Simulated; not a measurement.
## Ionic part of the dielectric constant of SiCl4, mode by mode

Computed with DFT PBE, scalar-relativistic, plane waves, PAW. Plane waves to 420 eV; Γ-centred k mesh 4×4×4; fixed occupations. No spin polarisation. Phonons by linear response, acoustic sum rule imposed.

The crystal takes space group I-42m (No. 121, tetragonal). Conventional cell: a = 6.226 Å, b = 6.226 Å, c = 10.581 Å, α = 90.00°, β = 90.00°, γ = 90.00°. Si (site symmetry -42m) is surrounded by 4 Cl at 2.04 Å. Cl (site symmetry m) is surrounded by 1 Si at 2.04 Å.

It was reached by relaxing an invented guess, and it needn't be the stable form of this composition. Modes under 40 cm⁻¹ are poorly fixed. No dispersion correction is applied, so modes and constants that involve weak contacts between layers, chains or molecules come out too soft.

The primitive cell has V = 205.07 Å³ and ε∞,yy = 1.958. Each polar mode adds Δε = (4.92064×10⁷/V)·S/ν² along y, with S its oscillator strength in e²/amu, ν in cm⁻¹ and V in Å³.

**Question.** From these modes, find each Δε and ε0,yy.
| ν (cm⁻¹) | S_yy (e²/amu) |
| --- | --- |
| 206.06 | 0.00927 |
| 575.70 | 0.2625 |

**Answer.**
```csv
ν (cm⁻¹),Δε
206.06,0.05
575.70,0.19
```

The sum is 0.24, so ε0,yy = 2.20; the run's tensor has 2.20.

**Question.** Where do the longitudinal modes lie for a wave vector along y?

**Answer.** At 208.52, 603.08 cm⁻¹. The Lyddane–Sachs–Teller product Π(ν_LO/ν_TO)² = 1.12 agrees with ε0/ε∞ = 1.12.

The PBE phonon run behind this took 82 s (wall time) on 3 threads of Intel Xeon at 2.7 GHz, with a peak memory of 1.1 GiB. Command: `dft run input.yaml --threads 3 --pin off --max-ram 7680MiB --backend cpu --events-out ev --progress --plain --runs-dir out`. The host was shared, so the time is rough. The program was a development build.
